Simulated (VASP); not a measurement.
# ZnS (P6_3mc) in VASP: settings compared

Aim: see how the results for ZnS move with the level of theory and the settings. Levels: PBE, r2SCAN. Tasks: relaxation of cell and atoms, single point.

Everything below comes from runs of VASP 6.6.1. Logs are shortened: lines on timing, memory, paths and dates and some standing lists are left out, and cuts for length are marked.

**Measured values to compare with.**

From a printed reference work, monograph, for a bulk crystal of ZnS at 4 K: band gap 3.911 eV (direct).

The runs below are set against these values where they give the same quantity.

### Step 1. The cell of the first run

Symmetry: P6_3mc, No. 186, hexagonal system. Conventional cell: a = 3.824 Å, b = 3.824 Å, c = 6.255 Å, α = 90.00°, β = 90.00°, γ = 120.00°. Zn (site symmetry 3m) has 4 S at 2.32 to 2.41 Å within 3.1 Å. S (site symmetry 3m) has 4 Zn at 2.32 to 2.41 Å within 3.1 Å.

### Step 2. Relaxation of cell and atoms, PBE

INCAR

```
PREC = Accurate
ENCUT = 600
EDIFF = 1E-7
ISMEAR = 0
SIGMA = 0.05
LREAL = False
LASPH = True
NELM = 100
ALGO = Normal
ISIF = 3
LWAVE = False
LCHARG = False
GGA = PE
IBRION = 2
NSW = 80
EDIFFG = -0.03
```

KPOINTS

```
Automatic mesh
0
Gamma
  6 6 4
```

POSCAR

```
ZnS
1.0
    3.8236600001      0.0000000000      0.0000000000
   -1.9118300001      3.3113866955      0.0000000000
    0.0000000000      0.0000000000      6.2547111156
Zn S
2 2
Direct
    0.3333333333      0.6666666667      0.0000000000
    0.6666666667      0.3333333333      0.5000000000
    0.3333333333      0.6666666667      0.3850000000
    0.6666666667      0.3333333333      0.8850000000
```

Potentials or basis: VASP PAW PBE potentials, release 64 (Zn, S).

The run is started by

```sh
$ cat potpaw_PBE.64/Zn/POTCAR potpaw_PBE.64/S/POTCAR > POTCAR
$ mpirun -np 1 vasp_std > vasp.out
```

OUTCAR:

```text
PREC = Accurate
   ENCUT = 600
   EDIFF = 1E-7
   ISMEAR = 0
   LREAL = False
   LASPH = True
   NELM = 100
   ISIF = 3
   GGA = PE
   IBRION = 2
   NSW = 80
   EDIFFG = -0.03

 ion  position               nearest neighbor table
   1  0.333  0.667  0.000-   4 2.32   4 2.32   4 2.32   3 2.41
   2  0.667  0.333  0.500-   3 2.32   3 2.32   3 2.32   4 2.41
   3  0.333  0.667  0.385-   2 2.32   2 2.32   2 2.32   1 2.41
   4  0.667  0.333  0.885-   1 2.32   1 2.32   1 2.32   2 2.41

  LATTYP: Found a hexagonal cell.
 ALAT       =     3.8236600001
 C/A-ratio  =     1.6357916539

  Lattice vectors:

 A1 = (   3.8236600001,   0.0000000000,   0.0000000000)
 A2 = (  -1.9118300001,   3.3113866955,   0.0000000000)
 A3 = (   0.0000000000,   0.0000000000,   6.2547111156)

Analysis of symmetry for initial positions (statically):
=====================================================================
 Subroutine PRICEL returns:
 Original cell was already a primitive cell.

 Routine SETGRP: Setting up the symmetry group for a
 hexagonal supercell.

 Subroutine GETGRP returns: Found 12 space group operations
 (whereof  6 operations were pure point group operations)
 out of a pool of 24 trial point group operations.

The static configuration has the point symmetry C_3v.
 The point group associated with its full space group is C_6v.

Analysis of symmetry for dynamics (positions and initial velocities):
=====================================================================
 Subroutine PRICEL returns:
 Original cell was already a primitive cell.

 Routine SETGRP: Setting up the symmetry group for a
 hexagonal supercell.

 Subroutine GETGRP returns: Found 12 space group operations
 (whereof  6 operations were pure point group operations)
 out of a pool of 24 trial point group operations.

The dynamic configuration has the point symmetry C_3v.
 The point group associated with its full space group is C_6v.

 Subroutine INISYM returns: Found 12 space group operations
 (whereof  6 operations are pure point group operations),
 and found     1 'primitive' translations

----------------------------------------------------------------------------------------

                                     Primitive cell

  volume of cell :      79.1948

  direct lattice vectors                    reciprocal lattice vectors
     3.823660000  0.000000000  0.000000000     0.261529529  0.150994144  0.000000000
    -1.911830000  3.311386695  0.000000000     0.000000000  0.301988288  0.000000000
     0.000000000  0.000000000  6.254711116     0.000000000  0.000000000  0.159879486

  length of vectors
     3.823660000  3.823660000  6.254711116     0.301988288  0.301988288  0.159879486

  position of ions in fractional coordinates (direct lattice)
     0.333333333  0.666666667  0.000000000
     0.666666667  0.333333333  0.500000000
     0.333333333  0.666666667  0.385000000
     0.666666667  0.333333333  0.885000000

  ion indices of the primitive-cell ions
   primitive index   ion index
                 1           1
                 2           2
                 3           3
                 4           4

----------------------------------------------------------------------------------------

 KPOINTS: Automatic mesh

Automatic generation of k-mesh.
 Grid dimensions read from file:
 generate k-points for:    6    6    4

 Generating k-lattice:

  Cartesian coordinates                     Fractional coordinates (reciprocal lattice)
     0.043588255  0.025165691  0.000000000     0.166666667 -0.000000000  0.000000000
     0.000000000  0.050331381  0.000000000     0.000000000  0.166666667  0.000000000
     0.000000000  0.000000000  0.039969872     0.000000000  0.000000000  0.250000000

  Length of vectors
     0.050331381  0.050331381  0.039969872

  Shift w.r.t. Gamma in fractional coordinates (k-lattice)
     0.000000000  0.000000000  0.000000000

 Subroutine IBZKPT returns following result:
 ===========================================

 Found     21 irreducible k-points:

 Following reciprocal coordinates:
            Coordinates               Weight
  0.000000  0.000000  0.000000      1.000000
  0.166667  0.000000  0.000000      6.000000
  0.333333  0.000000  0.000000      6.000000
  0.500000  0.000000  0.000000      3.000000
  0.166667  0.166667  0.000000      6.000000
  0.333333  0.166667  0.000000     12.000000
[... 13 lines left out ...]
  0.333333  0.166667  0.500000     12.000000
  0.333333  0.333333  0.500000      2.000000
   k-points           NKPTS =     21   k-points in BZ     NKDIM =     21   number of bands    NBANDS=     22
   number of dos      NEDOS =    301   number of ions     NIONS =      4
   total plane-waves  NPLWV =  51200
   dimension x,y,z NGX =    32 NGY =   32 NGZ =   50
   dimension x,y,z NGXF=    64 NGYF=   64 NGZF=  100
   ions per type =               2   2
   NGX,Y,Z   is equivalent  to a cutoff of  13.91, 13.91, 13.29 a.u.
   NGXF,Y,Z  is equivalent  to a cutoff of  27.83, 27.83, 26.58 a.u.
 SYSTEM =  unknown system
   PREC   = accura    normal or accurate (medium, high low for compatibility)
   ISTART =      0    job   : 0-new  1-cont  2-samecut
   ICHARG =      2    charge: 1-file 2-atom 10-const
   ISPIN  =      1    spin polarized calculation?
   LNONCOLLINEAR =      F non collinear calculations
   LSORBIT =      F    spin-orbit coupling
   LASPH  =      T    aspherical Exc in radial PAW
   ENCUT  =  600.0 eV  44.10 Ry    6.64 a.u.   7.64  7.64 12.49*2*pi/ulx,y,z
   NELM   =    100;   NELMIN=  2; NELMDL= -5     # of ELM steps
   EDIFF  = 0.1E-06   stopping-criterion for ELM
   LREAL  =      F    real-space projection
   EDIFFG = -.3E-01   stopping-criterion for IOM
   NSW    =     80    number of steps for IOM
   IBRION =      2    ionic relax: 0-MD 1-quasi-New 2-CG
   NFREE  =      1    steps in history (QN), initial steepest desc. (CG)
   ISIF   =      3    stress and relaxation
   ISYM   =      2    0-nonsym 1-usesym 2-fastsym
   POTIM  = 0.5000    time-step for ionic-motion
   TEBEG  =    0.0;   TEEND  =   0.0 temperature during run
   PSTRESS=    0.0 pullay stress
   NELECT =      36.0000    total number of electrons
   NUPDOWN=      -1.0000    fix difference up-down
   EMIN   =  10.00;   EMAX   =-10.00  energy-range for DOS
   EFERMI =   0.00;   METHOD = LEGACY
   ISMEAR =     0;   SIGMA  =   0.05  broadening in eV -4-tet -1-fermi 0-gaus
   EFERMI_NEDOS =   21; number of points for ismear=-14 and -15
   IALGO  =     38    algorithm
   IMIX   =      4    mixing-type and parameters
     AMIX     =   0.40;   BMIX     =  1.00
     AMIX_MAG =   1.60;   BMIX_MAG =  1.00
  volume/ion in A,a.u.               =      19.80       133.61
  Fermi-wavevector in a.u.,A,eV,Ry     =   1.258762  2.378715 21.558173  1.584481
  Thomas-Fermi vector in A             =   2.392355
   LORBIT       =      0    0 simple, 1 ext, 2 COOP (PROOUT), +10 PAW based schemes
   GGA     = PE    functional components
   LHFCALC =     F    Hartree Fock is set to
   AEXX    =    0.0000 exact exchange contribution
   IVDW    =     0    specifies the selected vdW correction
   LEPSILON=     F    determine dielectric tensor
   LRPA    =     F    only Hartree local field effects (RPA)
 conjugate gradient relaxation of ions
 non-spin polarized calculation
 Gauss-broadening in eV      SIGMA  =   0.05
  energy-cutoff  :      600.00
  volume of cell :       79.19
 maximum number of plane-waves:      2671
 NGX is ok and might be reduce to    32

--------------------------------------- Ionic step        1  -------------------------------------------

 number of electron      36.0000015 magnetization

 Free energy of the ion-electron system (eV)
  ---------------------------------------------------
  ext. energy  EPLUGINS =         0.00000000
  ---------------------------------------------------
  free energy    TOTEN  =       -13.66132337 eV

  energy without entropy =      -13.66132337  energy(sigma->0) =      -13.66132337

------------------------ aborting loop because EDIFF is reached ----------------------------------------

  FORCE on cell =-STRESS in cart. coord.  units (eV):
  Direction    XX          YY          ZZ          XY          YZ          ZX
  --------------------------------------------------------------------------------------
  -------------------------------------------------------------------------------------
  Total        1.1761943      1.1761943      0.2128807     -0.0000000      0.0000000      0.0000000
  in kB       23.7954112     23.7954112      4.3067582     -0.0000000      0.0000000      0.0000000
  external PRESSURE =      17.2991935 kB  Pullay stress =       0.0000000 kB

 VOLUME and BASIS-vectors are now :
 -----------------------------------------------------------------------------
  energy-cutoff  :      600.00
  volume of cell :       79.19
      direct lattice vectors                 reciprocal lattice vectors
     3.823660000  0.000000000  0.000000000     0.261529529  0.150994144  0.000000000
    -1.911830000  3.311386695  0.000000000     0.000000000  0.301988288  0.000000000
     0.000000000  0.000000000  6.254711116     0.000000000  0.000000000  0.159879486
[... 153 lines left out ...]
 POSITION                                       TOTAL-FORCE (eV/Angst)
 -----------------------------------------------------------------------------------
     -0.00000      2.22804      0.02653         0.000000      0.000000      0.007328
      1.92954      1.11402      3.15778         0.000000      0.000000      0.007328
     -0.00000      2.22804      2.38453        -0.000000     -0.000000     -0.007328
      1.92954      1.11402      5.51578        -0.000000     -0.000000     -0.007328
 -----------------------------------------------------------------------------------
    total drift:                               -0.000000     -0.000000     -0.001435

  FREE ENERGIE OF THE ION-ELECTRON SYSTEM (eV)
  ---------------------------------------------------
  free  energy   TOTEN  =       -13.6887182481 eV

  energy  without entropy=      -13.6887182481  energy(sigma->0) =      -13.68871825

--------------------------------------- Ionic step        6  -------------------------------------------

 number of electron      35.9999971 magnetization

 Free energy of the ion-electron system (eV)
  ---------------------------------------------------
  ext. energy  EPLUGINS =         0.00000000
  ---------------------------------------------------
  free energy    TOTEN  =       -13.69022472 eV

  energy without entropy =      -13.69022472  energy(sigma->0) =      -13.69022472

 E-fermi :   2.1337     XC(G=0):  -9.5071

 val. band max:        1.8920940742   @ k =   0.0000   0.0000   0.0000
 cond. band min:       3.9765522414   @ k =   0.0000   0.0000   0.0000
 fundamental gap:      2.0844581673
 Fermi energy:         2.1337337641

 k-point     1 :       0.0000    0.0000    0.0000
  band No.  band energies     occupation
      1     -11.0969      2.00000
      2     -10.2050      2.00000
      3      -4.3483      2.00000
      4      -4.3409      2.00000
      5      -4.3409      2.00000
      6      -4.2638      2.00000
[... 14 lines left out ...]
     21       8.2098      0.00000
     22       8.2098      0.00000
[... 520 lines left out ...]
 POSITION                                       TOTAL-FORCE (eV/Angst)
 -----------------------------------------------------------------------------------
     -0.00000      2.22401      0.02998         0.000000      0.000000      0.011983
      1.92605      1.11200      3.17699         0.000000      0.000000      0.011983
     -0.00000      2.22401      2.39322        -0.000000     -0.000000     -0.011983
      1.92605      1.11200      5.54024        -0.000000     -0.000000     -0.011983
 -----------------------------------------------------------------------------------
    total drift:                               -0.000000     -0.000000     -0.000217

  FREE ENERGIE OF THE ION-ELECTRON SYSTEM (eV)
  ---------------------------------------------------
  free  energy   TOTEN  =       -13.6902247203 eV

  energy  without entropy=      -13.6902247203  energy(sigma->0) =      -13.69022472

 reached required accuracy - stopping structural energy minimisation
```

It took 5.1 min on 1 thread of Oxide Virtual Turin-like, shared host; peak memory 0.2 GiB.

Results:

- Free energy: -13.6902 eV
- Relaxed volume: 20.22 Å³/atom
- Relaxed cell: a = 3.852 Å, b = 3.852 Å, c = 6.294 Å, α = 90.00°, β = 90.00°, γ = 120.00°
- Space group after relaxing (to 0.1 Å): P6_3mc (No. 186)
- Energy gained by relaxing: 7.2 meV/atom
- Ionic steps: 6
- Pressure after relaxing: 0.0 GPa
- Largest force after relaxing: 0.012 eV/Å
- Band gap on the k mesh: 2.08 eV

Forces on the atoms (eV/Å):
```
Zn   0.000  0.000  0.012
Zn   0.000  0.000  0.012
S    0.000  0.000 -0.012
S    0.000  0.000 -0.012
```

Step by step:
| step | energy change (eV) | largest force (eV/Å) | pressure (GPa) | volume (Å³) |
| --- | --- | --- | --- | --- |
| 1 | 0.0000 | 0.3120 | 1.73 | 79.19 |
| 2 | -0.0227 | 0.1006 | -0.59 | 81.67 |
| 3 | -0.0230 | 0.1219 | -0.37 | 81.41 |
| 4 | -0.0263 | 0.0631 | -0.10 | 81.07 |
| 5 | -0.0274 | 0.0073 | 0.15 | 80.77 |
| 6 | -0.0289 | 0.0120 | 0.03 | 80.88 |

Final structure:
```cif
data_structure
_symmetry_space_group_name_H-M 'P 1'
_symmetry_Int_Tables_number 1
_cell_length_a 3.8521
_cell_length_b 3.8521
_cell_length_c 6.2940
_cell_angle_alpha 90.000
_cell_angle_beta 90.000
_cell_angle_gamma 120.000
_cell_volume 80.88
loop_
_atom_site_label
_atom_site_type_symbol
_atom_site_fract_x
_atom_site_fract_y
_atom_site_fract_z
_atom_site_occupancy
Zn1 Zn 0.33333 0.66667 0.00476 1
Zn2 Zn 0.66667 0.33333 0.50476 1
S1 S 0.33333 0.66667 0.38024 1
S2 S 0.66667 0.33333 0.88024 1
```

Levels at points of the mesh, in eV from the valence-band top:
| k point | band 15 | band 16 | band 17 | band 18 | band 19 | band 20 | band 21 | band 22 |
| --- | --- | --- | --- | --- | --- | --- | --- | --- |
| (0.00, 0.00, 0.00) | -0.86 | -0.05 | 0.00 | 0.00 | 2.08 | 3.02 | 6.32 | 6.32 |
| (0.50, 0.00, 0.00) | -3.12 | -2.14 | -1.59 | -0.85 | 3.67 | 4.19 | 5.17 | 6.94 |
| (0.00, 0.00, 0.50) | -0.45 | -0.45 | -0.45 | -0.45 | 3.46 | 3.46 | 6.77 | 6.77 |
| (0.50, 0.00, 0.50) | -1.54 | -1.54 | -1.54 | -1.54 | 3.55 | 3.55 | 5.25 | 5.25 |

PBE usually gives volumes a little too large and moduli too small. Zero-point motion and thermal expansion aren't in these numbers.

### Step 3. Single point, r2SCAN

This run uses another cell than the first one, of 19.59 Å³/atom.

POSCAR

```
ZnS
1.0
    3.8057251026      0.0000000000      0.0000000000
   -1.9028625513      3.2958546187      0.0000000000
    0.0000000000      0.0000000000      6.2463626872
Zn S
2 2
Direct
    0.3333333333      0.6666666667      0.0053219573
    0.6666666667      0.3333333333      0.5053219573
    0.3333333333      0.6666666667      0.3796780427
    0.6666666667      0.3333333333      0.8796780427
```

INCAR.step1

```
SYSTEM = ZnS
PREC     = Accurate       ! precision mode
ENCUT    = 520            ! plane-wave cutoff, eV
ISMEAR   = 0              ! smearing method
SIGMA    = 0.05           ! smearing width, eV
LREAL    = .FALSE.        ! projectors in reciprocal space
LASPH    = .TRUE.         ! aspherical terms in the spheres
NELM     = 60             ! most SCF steps
NBANDS   = 26             ! bands
ISYM     = 0            
GGA      = PE             ! functional
ALGO     = Normal         ! electronic algorithm
EDIFF    = 1E-4           ! SCF threshold, eV
LWAVE    = .TRUE.         ! write WAVECAR
LCHARG   = .FALSE.        ! write CHGCAR
```

INCAR.step2

```
SYSTEM = ZnS
PREC     = Accurate       ! precision mode
ENCUT    = 520            ! plane-wave cutoff, eV
EDIFF    = 1E-7           ! SCF threshold, eV
ISMEAR   = 0              ! smearing method
SIGMA    = 0.05           ! smearing width, eV
LREAL    = .FALSE.        ! projectors in reciprocal space
LASPH    = .TRUE.         ! aspherical terms in the spheres
NELM     = 60             ! most SCF steps
ALGO     = Normal         ! electronic algorithm
ISIF     = 2              ! what is computed and relaxed
LWAVE    = .FALSE.        ! write WAVECAR
LCHARG   = .FALSE.        ! write CHGCAR
METAGGA  = R2SCAN         ! meta-GGA
LMIXTAU  = .TRUE.       
NBANDS   = 26             ! bands
ISYM     = 0            
ISTART   = 1
```

KPOINTS

```
Automatic mesh
0
G
  8 8 4
  0 0 0
```

Potentials or basis: VASP PAW PBE potentials, release 64 (Zn, S).

The run is started by

```sh
$ cat potpaw_PBE.64/Zn/POTCAR potpaw_PBE.64/S/POTCAR > POTCAR
$ cp INCAR.step1 INCAR
$ mpirun -np 1 vasp_std > vasp.out
$ cp INCAR.step2 INCAR
$ mpirun -np 1 vasp_std > vasp.out
```

Run time: 17 min. Hardware: 1 thread of Oxide Virtual Turin-like, shared host; peak memory 0.31 GiB.

It converged, with:

| Property | Result |
| --- | --- |
| Free energy | -37.7236 eV |
| Pressure | 0.1 GPa |
| Largest force | 0.009 eV/Å |
| Band gap on the k mesh | 2.79 eV |

Forces on the atoms (eV/Å):
```
Zn   0.000  0.000  0.009
Zn   0.000  0.000  0.009
S    0.000  0.000 -0.009
S    0.000  0.000 -0.009
```

Stress tensor (GPa, compression positive):
```
 0.09  0.00  0.00
 0.00  0.10  0.00
 0.00  0.00 -0.01
```

Levels at points of the mesh, in eV from the valence-band top:
```csv
k point,band 14,band 15,band 16,band 17,band 18,band 19,band 20,band 21,band 22,band 23
"(0.00, 0.00, 0.00)",-0.92,-0.92,-0.09,0.00,0.00,2.79,3.62,6.80,6.80,7.07
"(0.50, 0.00, 0.00)",-4.18,-3.35,-2.31,-1.73,-0.91,4.05,4.78,5.45,7.38,7.99
"(0.00, 0.50, 0.00)",-4.18,-3.35,-2.31,-1.73,-0.91,4.05,4.78,5.45,7.38,7.99
"(0.50, 0.50, 0.00)",-4.18,-3.35,-2.31,-1.73,-0.91,4.05,4.78,5.45,7.38,7.99
"(0.00, 0.00, 0.50)",-2.90,-0.48,-0.48,-0.48,-0.48,4.11,4.11,7.26,7.26,7.26
"(0.50, 0.00, 0.50)",-4.96,-1.68,-1.68,-1.66,-1.66,3.96,3.96,5.66,5.66,9.38
"(0.00, 0.50, 0.50)",-4.96,-1.68,-1.68,-1.66,-1.66,3.96,3.96,5.66,5.66,9.38
"(0.50, 0.50, 0.50)",-4.96,-1.68,-1.68,-1.66,-1.66,3.96,3.96,5.66,5.66,9.38
```

Caveat: the PAW data sets were made with another functional, which shifts forces and pressure a little.

### Step 4. Against experiment

Step 3. Measured gap of ZnS: 3.911 eV (direct; 4 K; a printed reference work, monograph). This calculation gives 2.79 eV (-1.12 eV). The value is that of r2SCAN, without temperature or zero-point motion.
